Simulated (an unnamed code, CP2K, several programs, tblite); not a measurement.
Energy against volume for MgI2 in the fluorite structure, at fixed shape and fractional coordinates, computed by several methods (PBE and r2SCAN, where shown, with plane waves in the unnamed code); the cell shown is that of r2SCAN. The symmetry is Fm-3m (No. 225, cubic); a = 7.511 Å in the conventional setting, 35.32 Å³ an atom. Mg is surrounded by 8 I at 3.25 Å; I is surrounded by 4 Mg at 3.25 Å. The calculation is spin-unpolarised, and the structure need not be a phase that has been made. Energies count from each curve's lowest point; fits are third-order Birch-Murnaghan.

```
CELL_PARAMETERS angstrom
0.00000 3.75572 3.75572
3.75572 0.00000 3.75572
3.75572 3.75572 0.00000
ATOMIC_POSITIONS crystal
Mg 0.00000 0.00000 0.00000
I 0.25000 0.25000 0.25000
I 0.75000 0.75000 0.75000
```

Problem. r2SCAN, on the shape of its own relaxed cell, gives
```
V (Å³/atom)  E (meV/atom)
     33.198         13.44
     34.258          3.09
     35.317          0.00
     36.377          3.05
     37.436         11.30
```
What equilibrium volume and bulk modulus follow?

Solution. V₀ = 35.29 Å³ an atom and B₀ = 31 GPa.

PBE/DZVP (CP2K), on the shape of the cell shown:
```tsv
V (Å³/atom)	E (meV/atom)
31.079	84.99
33.198	33.77
35.317	4.05
37.436	0.00
39.555	14.46
```
The points scatter about a smooth fit, so no fit is quoted.

light PBE (260 eV, its own mesh), on the shape of the cell shown:
```csv
V (Å³/atom),E (meV/atom)
32.492,73.90
33.905,8.29
35.317,63.42
36.730,33.87
38.143,67.76
39.555,0.00
```
The points scatter about a smooth fit, as a low cutoff and a light mesh can make them, so no fit is quoted.

GFN1-xTB (tblite), on the shape of the cell shown, as a cluster of 96 atoms at the zone centre:

| V (Å³/atom) | E (meV/atom) |
| --- | --- |
| 31.079 | 110.44 |
| 33.198 | 31.27 |
| 35.317 | 0.00 |
| 37.436 | 2.03 |
| 39.555 | 27.19 |

This method gives a far smaller gap than DFT in a full basis, or none.
V₀ = 36.19 Å³ an atom and B₀ = 37 GPa.

GFN2-xTB (tblite), on the shape of the cell shown, as a cluster of 96 atoms at the zone centre:
```tsv
V (Å³/atom)	E (meV/atom)
31.079	232.85
33.198	117.44
35.317	47.51
37.436	11.14
39.555	0.00
```
The lowest point is an end point, so the minimum isn't bracketed.

Spin-orbit coupling is left out, which matters wherever the heavy atoms make up the band edges.

Wall-clock times, where recorded: PBE single point in the unnamed code (6 runs, 3 atoms), 0.41 to 0.59 s each on 2 threads; r2SCAN single point in the unnamed code (5 runs, 3 atoms), 3.3 to 4 s each on 2 threads. They ran on Arm Neoverse V1. The times give a sense of scale. The hosts were shared, and the unnamed code was a development build.
